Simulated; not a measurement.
# Relaxing HfRu3

Theory: DFT PBE, scalar-relativistic, plane waves, PAW. Cutoff 420 eV, Γ-centred k mesh, Gaussian smearing, no spin polarisation in the final step.

The start puts HfRu3 on the BiF3 (D0_3) structure type (Fm-3m, No. 225), with Hf in place of Bi, Ru in place of F, at a guessed volume.

```
Hf Ru
1.0
     0.00000    3.21124    3.21124
     3.21124    0.00000    3.21124
     3.21124    3.21124    0.00000
Hf Ru
1 3
Direct
  0.00000 0.00000 0.00000
  0.50000 0.50000 0.50000
  0.25000 0.25000 0.25000
  0.75000 0.75000 0.75000
```

Cell and atoms relax at zero pressure; the relaxation can't lower the symmetry of the start. After a coarse first stage the cell is made exact in the group found at 0.06 Å.

Formation energies are uncorrected and refer to the elements' standard structures at the same level.

Q: Describe the relaxed structure.

A: It keeps Fm-3m (No. 225). The result has the BiF3 (D0_3) structure. Conventional cell: a = 6.302 Å. Hf is coordinated by 8 Ru at 2.73 Å and 6 Ru at 3.15 Å; Ru on Wyckoff site b (1 atom of the primitive cell) is coordinated by 8 Ru at 2.73 Å and 6 Hf at 3.15 Å; around Ru on Wyckoff site c (2 atoms of the primitive cell) lie 4 Hf at 2.73 Å, 4 Ru at 2.73 Å and 6 Ru at 3.15 Å.

```xyz
4
Lattice="0.0000 3.1509 3.1509 3.1509 0.0000 3.1509 3.1509 3.1509 0.0000" Properties=species:S:1:pos:R:3 pbc="T T T"
Hf    0.0000    0.0000    0.0000
Ru    3.1509    3.1509    3.1509
Ru    1.5754    1.5754    1.5754
Ru    4.7263    4.7263    4.7263
```

Q: What are its volume, energy, density and gap?

A: The volume per atom is 15.64 Å³. The density is 12.78 g/cm³, the energy over the elements is 0.05 eV/atom and the gap on the 12×12×12 mesh is 0 eV (a metal).

The final run used a 12×12×12 mesh on its 4-atom cell and 0.10 eV smearing. The k mesh leaves about 4 meV/atom of noise in metals. Spin–orbit coupling is left out. A structure relaxed within its symmetry needn't be a true minimum.

Cost: 3 runs of about 1.5 core-minutes in all, on AMD EPYC 7R43 (Zen 3) (shared hosts).